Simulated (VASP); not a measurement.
**From an unnamed-code input to VASP: MgSe (wurtzite)**

Unnamed-code input

```yaml
crystal:
  lattice:
    - [4.2228066785, 0.0, 0.0]
    - [-2.1114033392, 3.6570578588, 0.0]
    - [0.0, 0.0, 6.8121621423]
  atoms:
    - { symbol: Mg, position: [0.3333333333, 0.6666666667, -0.0019100014] }
    - { symbol: Mg, position: [0.6666666667, 0.3333333333, 0.4980899986] }
    - { symbol: Se, position: [0.3333333333, 0.6666666667, 0.3769100014] }
    - { symbol: Se, position: [0.6666666667, 0.3333333333, 0.8769100014] }
kpoints:
  mp_grid: { grid: [12, 12, 4] }
  band_path:
    path:
      - [0.0, 0.0, 0.0]
      - [0.5, 0.0, 0.0]
      - [0.3333333333, 0.3333333333, 0.0]
      - [0.0, 0.0, 0.5]
      - [0.5, 0.0, 0.5]
      - [0.3333333333, 0.3333333333, 0.5]
    npoints: 1
hamiltonian:
  xc: pbe
scf:
  occupations: { method: fermi_dirac, width: 0.02 }
  n_extra_bands: 5
output:
  forces: true
  stress: true
  eigenvalues: true
```

Write VASP inputs for this cell and level of theory.



INCAR

```
ENCUT = 520
NELM = 120
IBRION = -1
SIGMA = 0.02
LASPH = .TRUE.
NSW = 0
EDIFF = 1E-7
LREAL = .FALSE.
PREC = Accurate
LWAVE = .FALSE.
ISIF = 2
NBANDS = 16
GGA = PE
ISMEAR = -1
LCHARG = .FALSE.
```

KPOINTS

```
KPOINTS created by Atomic Simulation Environment
0
Gamma
12 12 4
0 0 0
```

KPOINTS_OPT

```
special points
6
Reciprocal
0.0000000000 0.0000000000 0.0000000000 1
0.5000000000 0.0000000000 0.0000000000 1
0.3333333333 0.3333333333 0.0000000000 1
0.0000000000 0.0000000000 0.5000000000 1
0.5000000000 0.0000000000 0.5000000000 1
0.3333333333 0.3333333333 0.5000000000 1
```

POSCAR

```
Mg Se
 1.0000000000000000
     4.2228066784784879    0.0000000000000000   -0.0000000000000000
    -2.1114033392392439    3.6570578588329568   -0.0000000000000000
     0.0000000000000000   -0.0000000000000000    6.8121621422598517
 Mg  Se
   2   2
Cartesian
 -0.0000000000000001  2.4380385725553038 -0.0130112391111216
  2.1114033392392435  1.2190192862776519  3.3930698320188042
 -0.0000000000000001  2.4380385725553038  2.5675720424585662
  2.1114033392392435  1.2190192862776519  5.9736531135884929
```

VASP ran with the recommended PBE PAW datasets (16 valence electrons in the cell). Other inputs would serve too.

```
                           unnamed     VASP
gap between bands v and c  2.66 eV  2.65 eV
         least direct gap  2.66 eV  2.65 eV
                 pressure  1.1 GPa  1.1 GPa
```

The two codes use different PAW datasets and cutoffs. VASP's cell holds 16 valence electrons and the unnamed code's 52. The unnamed code's stress includes a Pulay correction; VASP's doesn't.

Time and hardware: the PBE single point behind this (4 atoms in its input) took 1.8 min of wall time on one MPI rank of Intel Xeon Platinum 8488C. Launch command: `mpirun -np 1 vasp_std`. The host was shared, so the time is rough.
